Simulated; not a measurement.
Computed with DFT PBE, scalar-relativistic, plane waves, PAW, and for the lanthanide a 4f-in-core norm-conserving potential. All cells share a 690 eV cutoff and Γ-centred k meshes spaced at most about 0.3 Å⁻¹ (about 0.25 or finer for metals, 2π included). No spin polarisation.

These are static total energies at zero pressure.

**Question.** Which of these relaxed structures of SmIn2As3 is the lowest in energy?
A.

```xyz
6
Lattice="4.1508 0.0000 0.0000 -2.0754 3.5947 0.0000 0.0000 0.0000 9.9403" Properties=species:S:1:pos:R:3 pbc="T T T"
Sm    0.0000    0.0000    0.0000
In    0.0000    2.3965    6.6189
In    2.0754    1.1982    3.3214
As    0.0000    2.3965    1.7370
As    2.0754    1.1982    8.2033
As    0.0000    0.0000    4.9702
```

B.

```xyz
6
Lattice="-3.1534 3.1534 5.0910 3.1534 -3.1534 5.0910 3.1534 3.1534 -5.0910" Properties=species:S:1:pos:R:3 pbc="T T T"
Sm    0.0000    0.0000    0.0000
In    0.0000    3.1534    0.0000
In    3.1534    0.0000    0.0000
As    0.0000    0.0000    2.6550
As    0.0000    0.0000    7.5270
As    0.0000    0.0000    5.0910
```

**Answer.** A. The other, B, lies 0.88 eV/atom higher. Forms: A P-3m1; B I4/mmm. Counting As atoms around In and Sm (those within 1.25 times the shortest such distance or 1.15 times the sum of covalent radii, 1.27 where that leaves under three; the shortest distance is added where it exceeds 1.18 times the sum of covalent radii): A has Sm 6, In 6; B has Sm 2, In 2 from 3.2 Å. B holds As–As units of three or more atoms (shortest 2.44 Å); in A the shortest As–As distance is 4.02 Å. Both come from invented guesses.

Cells relaxed within their symmetry can be saddle points. Some types were kept out of the candidates beforehand, so the set may lack a known form.

The lanthanide is trivalent by construction, without f bands, f moments or other valences.
